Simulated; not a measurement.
The calculation used DFT PBE, scalar-relativistic, plane waves, PAW. Settings: cutoff 420 eV, Γ-centred meshes spaced at most about 0.3 Å⁻¹, and about 0.25 Å⁻¹ or finer for metals (2π included), Gaussian smearing. No spin polarisation in the final relaxations.

Each of these unrelaxed guesses is relaxed in cell and atoms within its symmetry. A guess keeps its type if space group and coordination stay and the shape of the cell changes little (axis ratios within about 15 %, angles within 6°); the volume may change.

1. SbO4

```
CELL_PARAMETERS angstrom
4.05050 0.00000 0.00000
-2.02525 3.50784 0.00000
0.00000 0.00000 5.64729
ATOMIC_POSITIONS crystal
Sb 0.00000 0.00000 0.50000
O 0.00000 0.00000 0.20276
O 0.00000 0.00000 0.79724
O 0.33333 0.66667 0.00000
O 0.66667 0.33333 0.00000
```

2. SiSn4

```
CELL_PARAMETERS angstrom
5.91534 0.00000 0.00000
-2.95767 5.12283 0.00000
0.00000 0.00000 4.97252
ATOMIC_POSITIONS crystal
Si 0.00000 0.00000 0.00000
Sn 0.50000 0.00000 0.50000
Sn 0.00000 0.50000 0.50000
Sn 0.50000 0.50000 0.50000
Sn 0.00000 0.00000 0.50000
```

3. Lu3Sc2O

```
CELL_PARAMETERS angstrom
3.42144 0.00000 0.00000
0.00000 3.42144 0.00000
0.00000 0.00000 11.43722
ATOMIC_POSITIONS crystal
Lu 0.00000 0.00000 0.00000
Lu 0.00000 0.00000 0.71455
Lu 0.00000 0.00000 0.28545
Sc 0.50000 0.50000 0.84736
Sc 0.50000 0.50000 0.15264
O 0.50000 0.50000 0.50000
```

4. Al2ClF

```
CELL_PARAMETERS angstrom
1.90875 -4.54772 0.00000
1.90875 4.54772 0.00000
0.00000 0.00000 4.35078
ATOMIC_POSITIONS crystal
Al 0.78139 0.21861 0.00000
Al 0.21861 0.78139 0.00000
Cl 0.00000 0.00000 0.00000
F 0.50000 0.50000 0.00000
```

5. YAl2N3

```
CELL_PARAMETERS angstrom
3.43322 0.00000 0.00000
-1.71661 2.97326 0.00000
0.00000 0.00000 8.40964
ATOMIC_POSITIONS crystal
Y 0.00000 0.00000 0.50000
Al 0.66667 0.33333 0.83333
Al 0.33333 0.66667 0.16667
N 0.33333 0.66667 0.66667
N 0.66667 0.33333 0.33333
N 0.00000 0.00000 0.00000
```

Task: Which guesses survive the relaxation?

Result: Guesses 2 and 5 keep their type.

| guess | kept | start group | end group | V start (Å³/atom) | V end | b/a and c/a, end over start | nearest neighbours start | nearest neighbours end |
| --- | --- | --- | --- | --- | --- | --- | --- | --- |
| 1 | no | P6/mmm | P6/mmm | 16.0 | 17.3 | 1.00, 2.28 | O 1/9, Sb 2 | O 1/3, Sb 2 |
| 2 | yes | P6/mmm | P6/mmm | 30.1 | 37.1 | 1.00, 0.97 | Si 2, Sn 2/6 | Si 2, Sn 2/6 |
| 3 | no | P4/mmm | P4/mmm | 22.3 | 21.9 | 1.00, 1.26 | Lu 5/14, O 12, Sc 8 | Lu 5/12, O 8, Sc 12 |
| 4 | no | Cmmm | Cmmm | 18.9 | 18.6 | 0.62, 0.46 | Al 3, Cl 4, F 2 | Al 1, Cl 2, F 2 |
| 5 | yes | P-3m1 | P-3m1 | 14.3 | 10.5 | 1.00, 0.99 | Al 6, N 6, Y 6 | Al 6, N 6, Y 6 |

Neighbours count within 15 % of an atom's shortest distance; end groups are read at 0.02 Å (0.05 Å in metals).

Weakly bound directions are ill-defined at this level, which has no dispersion term (SbO4 P6/mmm). These runs have no spin–orbit coupling, which can matter for Sb. In SbO4 P6/mmm an odd number of electrons in the primitive cell allows no gap without spin; a larger cell or a magnetic state could open one. A magnetic state wasn't ruled out in cells without spin, among them SbO4 P6/mmm. Cells relaxed within their symmetry can be saddle points; a later kick test found a lower structure for Al2ClF Cmmm.

In counts of neighbours, a slash parts the counts of unlike sites.

Run times: 5 of the runs behind this (PBE cell relaxation; inputs of 4 to 6 atoms) needed 10 s to 2.8 min of wall time each (median 49 s), on one thread of AMD EPYC 7R43 (Zen 3) or Intel Xeon Platinum 8488C (Sapphire Rapids). Launch command: `dft run input.yaml --threads 1 --pin off --max-ram 2560MiB --backend cpu --events-out ev --progress --plain --runs-dir out`. The hosts were shared, so the times are rough. The program was a development build.
